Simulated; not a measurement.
input.yaml

```yaml
crystal:
  lattice:
    - [3.6368314299, 0.0, 0.0]
    - [-1.8184157149, 3.1495884076, 0.0]
    - [0.0, 0.0, 5.798611859]
  atoms:
    - { symbol: Er, position: [0.3333333333, 0.6666666667, 0.25], spin: 2.308 }
    - { symbol: Er, position: [0.6666666667, 0.3333333333, 0.75], spin: 2.308 }
hamiltonian:
  xc: rpbe
  pseudopotentials:
    kind: paw
    paw:
      Er: "pseudopotentials/Er.paw"
basis:
  ecutwfc: 420
  fft_grid_basis: typed
kpoints:
  mp_grid: { grid: [13, 13, 7], shift: [0, 0, 0] }
magnetization:
  spin_polarized: true
scf:
  occupations: { method: fermi_dirac, width: 0.05 }
output:
  stress: true
```

Terminal output

```
Warning: where this run starts from atoms, the 4f shell of Er (site 0, from 0) starts with a moment of 2.52 μB, by Hund's first rule and in the place of the 2.31 μB that the deck gives it, the electrons of either spin spread evenly over its orbitals. The first iterations hold it so, then one of them chooses the order of the orbitals in the run's own bands; that SCF has its whole band count from the start. From atoms the spins of two such shells start parallel, and a state with them opposed can lie lower; the other sense is tried behind the close alone, where the run goes by scf.lower_state_search: standard or full and nothing bars that. To start from spheres of the given moment, with no order chosen, type scf.initial_density.shell_occupations: []
Warning: where this run starts from atoms, the 4f shell of Er (site 1, from 0) starts with a moment of 2.52 μB, by Hund's first rule and in the place of the 2.31 μB that the deck gives it, the electrons of either spin spread evenly over its orbitals. The first iterations hold it so, then one of them chooses the order of the orbitals in the run's own bands; that SCF has its whole band count from the start. From atoms the spins of two such shells start parallel, and a state with them opposed can lie lower; the other sense is tried behind the close alone, where the run goes by scf.lower_state_search: standard or full and nothing bars that. To start from spheres of the given moment, with no order chosen, type scf.initial_density.shell_occupations: []
Engine: dft, x86_64-unknown-linux-gnu
Pseudopotentials: kind: paw
Pseudopotential: Er, paw, valence charge 22, recommended cutoff 420 eV (normal) 
Functional definition: RPBE
  parameter kappa = 0.804
  parameter beta = 0.06672455060314922
  exchange = rpbe_x(kappa = kappa, mu = beta*pi^2/3)
  correlation = pbe_c(beta = beta)
Crystal: 2 atoms, lattice volume = 66.420 Å³
Basis set: ecut = 420 eV, 1291 PW (Γ)
Bands: 30, of which v1, the nominal top of the filled ones, is band 22 counted from 1 (21 counted from 0)
Symmetry: 24 space group operations
Space group: P63/mmc (ITA 194), of the structure as read, at distance tolerance 4.0e-5 Å
Magnetic group: BNS 194.263 (UNI 1493), of the structure as read, at distance tolerance 4.0e-5 Å
k-points: 84 of 1183
Non-local potential: Er, projectors of the file, l = 0: 3, l = 1: 2, l = 2: 2, l = 3: 3
PAW form: soft (Blöchl's): semilocal exchange-correlation on the pseudo side does not see the compensation charge
PAW frozen core: Er, regenerated for the run's functional, and the local potential with it (the file was generated under x = pbe(κ = 0.804, μ = 0.2195149727645171), c = pbe(β = 0.06672455060314922))
PAW one-centre angular grid: Er, 590 points (default); XC on 64 Gauss nodes
Initial density: superposition of atomic densities (chi_scale 0.1, normalization cell)
Initial wavefunctions: pseudopotential atomic-orbital guess
Functional: x = rpbe, c = pbe(β = 0.06672455060314922)
iter 1 solved again at ethr=1.79e-3 eV; its pass at ethr=3.10e-3 eV (dr2=7.89e-1 eV) is discarded
SCF iter   1: F=—  HF=-24196.851619 eV  |F-HF|=—  |Δ(HF+E_count)|=         —  Δρ=1.02e-2 (↑9.55e-3 ↓1.02e-2)  dr2=2.14e-1  dr2_m=4.74e-3  M=4.806 μB ∫|m|=4.978 μB  β_m=0.30  ethr=1.79e-3  ⟨swp⟩=1.1  Hψ=26052  notcnv=0
spin=Collinear: Kerker preconditioning applied to the charge; magnetization (m = ρ↑ − ρ↓) channel mixes plain (no charge-response kernel on spin).
SCF iter   2: F=—  HF=-24196.873080 eV  |F-HF|=—  |Δ(HF+E_count)|=   2.15e-2  Δρ=5.75e-3 (↑5.75e-3 ↓4.93e-3)  dr2=7.25e-2  dr2_m=3.26e-3  M=4.745 μB ∫|m|=4.978 μB  β_m=0.44  ethr=4.87e-4  ⟨swp⟩=2.7  Hψ=9919  notcnv=0
SCF iter   3: F=—  HF=-24196.850847 eV  |F-HF|=—  |Δ(HF+E_count)|=   2.22e-2  Δρ=3.93e-3 (↑3.93e-3 ↓3.35e-3)  dr2=3.75e-2  dr2_m=1.58e-3  M=4.650 μB ∫|m|=5.011 μB  β_m=0.46  ethr=1.65e-4  ⟨swp⟩=2.6  Hψ=10290  notcnv=0  defer=46
...
SCF iter  11: F=—  HF=-24197.874979 eV  |F-HF|=—  |Δ(HF+E_count)|=   2.07e-4  Δρ=2.15e-4 (↑1.16e-4 ↓2.15e-4)  dr2=3.55e-5  dr2_m=1.22e-5  M=4.513 μB ∫|m|=5.318 μB  β_m=0.94  ethr=4.51e-7  ⟨swp⟩=2.2  Hψ=32915  notcnv=0  defer=92
SCF iter  12: F=—  HF=-24197.875081 eV  |F-HF|=—  |Δ(HF+E_count)|=   1.02e-4  Δρ=6.56e-5 (↑4.61e-5 ↓6.56e-5)  dr2=8.57e-7  dr2_m=1.71e-6  M=4.502 μB ∫|m|=5.329 μB  β_m=0.97  ethr=8.07e-8  ⟨swp⟩=3.0  Hψ=42738  notcnv=0  defer=92
SCF iter  13: F=—  HF=-24199.293714 eV  |F-HF|=—  |Δ(HF+E_count)|=         —  Δρ=2.49e-2 (↑4.02e-4 ↓2.49e-2)  dr2=5.48e-2  dr2_m=9.48e-2  M=4.456 μB ∫|m|=5.347 μB  β_m=1.00  ethr=1.95e-9  ⟨swp⟩=3.5  Hψ=50300  notcnv=0  defer=92
Mixer restart at iter 13: flushing history
SCF iter  14: F=—  HF=-24197.728144 eV  |F-HF|=—  |Δ(HF+E_count)|=    1.57e0  Δρ=2.41e-3 (↑1.27e-3 ↓2.41e-3)  dr2=3.27e-3  dr2_m=7.13e-4  M=4.434 μB ∫|m|=5.335 μB  β_m=0.97  ethr=1.14e-4  ⟨swp⟩=3.2  Hψ=42645  notcnv=0  defer=93
SCF iter  15: F=—  HF=-24197.734267 eV  |F-HF|=—  |Δ(HF+E_count)|=   6.12e-3  Δρ=1.44e-3 (↑1.44e-3 ↓1.41e-3)  dr2=3.00e-3  dr2_m=6.45e-5  M=4.429 μB ∫|m|=5.341 μB  β_m=0.97  ethr=7.43e-6  ⟨swp⟩=3.2  Hψ=50665  notcnv=0  defer=93
SCF iter  16: F=—  HF=-24197.731740 eV  |F-HF|=—  |Δ(HF+E_count)|=         —  Δρ=1.70e-3 (↑8.46e-4 ↓1.70e-3)  dr2=3.18e-3  dr2_m=1.38e-4  M=4.423 μB ∫|m|=5.327 μB  ethr=6.82e-6  ⟨swp⟩=3.0  Hψ=49201  notcnv=0  defer=100
Mixer restart at iter 16: flushing history
SCF iter  17: F=—  HF=-24197.875106 eV  |F-HF|=—  |Δ(HF+E_count)|=         —  Δρ=3.21e-5 (↑1.58e-5 ↓3.21e-5)  dr2=3.32e-7  dr2_m=2.30e-7  M=4.495 μB ∫|m|=5.336 μB  β_m=0.97  ethr=1.95e-9  ⟨swp⟩=9.7  Hψ=85175  notcnv=0  defer=92
SCF iter  18: F=—  HF=-24197.875109 eV  |F-HF|=—  |Δ(HF+E_count)|=   2.45e-6  Δρ=3.30e-5 (↑1.53e-5 ↓3.30e-5)  dr2=5.08e-7  dr2_m=1.83e-7  M=4.494 μB ∫|m|=5.336 μB  β_m=0.92  ethr=7.54e-10  ⟨swp⟩=2.7  Hψ=45814  notcnv=0  defer=92
SCF iter  19: F=—  HF=-24197.875110 eV  |F-HF|=—  |Δ(HF+E_count)|=   1.68e-6  Δρ=2.59e-5 (↑1.22e-5 ↓2.59e-5)  dr2=1.92e-7  dr2_m=1.29e-7  M=4.494 μB ∫|m|=5.337 μB  β_m=0.96  ethr=7.54e-10  ⟨swp⟩=3.1  Hψ=42451  notcnv=0  defer=92
SCF iter  20: F=—  HF=-24197.875112 eV  |F-HF|=—  |Δ(HF+E_count)|=   1.30e-6  Δρ=2.79e-5 (↑1.44e-5 ↓2.79e-5)  dr2=5.07e-7  dr2_m=1.05e-7  M=4.493 μB ∫|m|=5.337 μB  β_m=0.31  ethr=4.36e-10  ⟨swp⟩=3.0  Hψ=43378  notcnv=0  defer=92
SCF iter  21: F=—  HF=-24197.875113 eV  |F-HF|=—  |Δ(HF+E_count)|=   1.53e-6  Δρ=2.06e-5 (↑8.27e-6 ↓2.06e-5)  dr2=1.32e-7  dr2_m=7.81e-8  M=4.493 μB ∫|m|=5.337 μB  β_m=0.71  ethr=4.36e-10  ⟨swp⟩=2.1  Hψ=36235  notcnv=0  defer=92
SCF iter  22: F=—  HF=-24197.875117 eV  |F-HF|=—  |Δ(HF+E_count)|=   4.24e-6  Δρ=1.60e-5 (↑4.41e-6 ↓1.60e-5)  dr2=3.08e-8  dr2_m=4.42e-8  M=4.492 μB ∫|m|=5.337 μB  β_m=0.99  ethr=3.01e-10  ⟨swp⟩=3.6  Hψ=49324  notcnv=0  defer=92
SCF iter  23: F=—  HF=-24197.875121 eV  |F-HF|=—  |Δ(HF+E_count)|=   4.19e-6  Δρ=1.54e-5 (↑3.71e-6 ↓1.54e-5)  dr2=3.12e-8  dr2_m=3.80e-8  M=4.492 μB ∫|m|=5.338 μB  β_m=0.11  ethr=7.01e-11  ⟨swp⟩=3.2  Hψ=49370  notcnv=0  defer=92
SCF iter  24: F=—  HF=-24197.875123 eV  |F-HF|=—  |Δ(HF+E_count)|=   1.41e-6  Δρ=2.31e-5 (↑9.20e-6 ↓2.31e-5)  dr2=1.62e-7  dr2_m=1.06e-7  M=4.493 μB ∫|m|=5.337 μB  β_m=0.09  ethr=7.01e-11  ⟨swp⟩=3.6  Hψ=50996  notcnv=0  defer=92
SCF iter  25: F=—  HF=-24197.875128 eV  |F-HF|=—  |Δ(HF+E_count)|=   5.25e-6  Δρ=2.67e-5 (↑8.21e-6 ↓2.67e-5)  dr2=2.42e-7  dr2_m=9.91e-8  M=4.492 μB ∫|m|=5.338 μB  β_m=0.32  ethr=7.01e-11  ⟨swp⟩=3.5  Hψ=53671  notcnv=0  defer=92
SCF iter  26: F=—  HF=-24197.875138 eV  |F-HF|=—  |Δ(HF+E_count)|=   9.98e-6  Δρ=1.26e-5 (↑5.53e-6 ↓1.26e-5)  dr2=7.24e-8  dr2_m=2.11e-8  M=4.492 μB ∫|m|=5.338 μB  β_m=0.79  ethr=7.01e-11  ⟨swp⟩=4.6  Hψ=66969  notcnv=0  defer=92
SCF iter  27: F=—  HF=-24197.875145 eV  |F-HF|=—  |Δ(HF+E_count)|=   6.69e-6  Δρ=9.87e-6 (↑2.77e-6 ↓9.87e-6)  dr2=3.24e-8  dr2_m=1.21e-8  M=4.491 μB ∫|m|=5.338 μB  β_m=0.89  ethr=7.01e-11  ⟨swp⟩=4.8  Hψ=68317  notcnv=0  defer=92
SCF iter  28: F=—  HF=-24197.875147 eV  |F-HF|=—  |Δ(HF+E_count)|=   1.84e-6  Δρ=3.45e-6 (↑2.10e-6 ↓3.45e-6)  dr2=5.94e-9  dr2_m=2.18e-9  M=4.491 μB ∫|m|=5.339 μB  β_m=0.95  ethr=7.01e-11  ⟨swp⟩=4.6  Hψ=64284  notcnv=0  defer=92
SCF iter  29: F=—  HF=-24197.875147 eV  |F-HF|=—  |Δ(HF+E_count)|=   3.71e-8  Δρ=2.83e-6 (↑1.42e-6 ↓2.83e-6)  dr2=6.02e-9  dr2_m=1.03e-9  M=4.491 μB ∫|m|=5.338 μB  β_m=0.90  ethr=1.35e-11  ⟨swp⟩=3.3  Hψ=44709  notcnv=0  defer=92
```

The calculation hadn't finished when its time ran out.

The f occupation was not exhaustively searched.

Run time: the RPBE equation of state behind this (2 atoms in its input) was stopped at its time limit after 16 min of wall time on 4 threads (processor not recorded). The program was a development build.
